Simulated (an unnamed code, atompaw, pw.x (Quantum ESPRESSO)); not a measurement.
## Equation-of-state test of one PAW (atompaw) potential (Ta)

```json
{
  "Element": "tantalum",
  "Generator": "atompaw 4.2.0.5",
  "Type": "PAW",
  "Functional": "PBE",
  "Relativity": "scalar-relativistic",
  "Frozen core": "[Kr] 4d10 4f14",
  "Valence charge": "13",
  "Reference configuration": "5s2 5p6 5d3 6s2 6p0",
  "Partial waves": "5s (bound): rc 1.35 bohr; 6s (bound): rc 2.15 bohr; 5p (bound): rc 1.85 bohr; 6p (bound, empty): rc 2.85 bohr; 5d (bound): rc 2.85 bohr; 5d channel at 2.05 Ry: rc 2.85 bohr",
  "Local potential": "bessel scheme, radius 2.70 bohr",
  "Core correction": "smooth core density matched at 2.22 bohr",
  "Augmentation charge": "besselshape compensation charge, radius 2.15 bohr; PAW radius 2.85 bohr; waves and projectors: custom polynom2 7 10 vanderbiltortho"
}
```

Crystal test: sc Ta in pw.x 7.5, no spin, 12³ k-points, Fermi–Dirac smearing 0.01 Ry, cutoffs 60/600 Ry. The reference is all-electron LAPW (unnamed code) with the same functional, mesh and smearing; V0 and B0 come from Birch–Murnaghan fits to the pressures at five volumes. Errors are pseudo minus all-electron; Δ is the rms difference of the E(V) curves that follow from these fits, minima aligned, over ±6 % about the mean V0. Mesh and smearing are coarse, so the numbers serve the comparison and aren't converged zero-temperature values; the lattice is a test structure that the element need not adopt.

All-electron: a0 = 2.742 Å (V0 = 20.63 Å³/atom), B0 = 143.1 GPa.

Q: How far does the potential miss the all-electron equation of state?

A: mean pressure error (GPa): +7.40. The pressure does not cross zero within the volumes sampled, so no fit is given. The largest radius (2.85 bohr) exceeds half the bond length (2.58 bohr), so the spheres overlap, which is one possible source of error among others. This is a poor potential for the solid.

| V (Å³/atom) | P all-electron (GPa) | P pseudo (GPa) |
| --- | --- | --- |
| 19.357 | 10.29 | 19.72 |
| 19.867 | 5.78 | 14.00 |
| 20.376 | 1.79 | 9.01 |
| 20.885 | -1.75 | 4.65 |
| 21.395 | -4.87 | 0.84 |

Q: At the middle volume, how do free energy and pressure move when the wave cutoff is lowered (ecutrho held at 600 Ry)?

A:

| cutoff (Ry) | shift of F (meV/atom) | shift of P (GPa) |
| --- | --- | --- |
| 27 | +50.7 | -0.69 |
| 36 | +19.0 | -0.44 |
| 48 | +7.6 | -0.20 |

The run at the middle volume (84 k-points, 9 iterations) took about 13 s on one core of a shared host (Intel(R) Xeon(R) 6975P-C, 192 threads, 756 GiB, load 43).
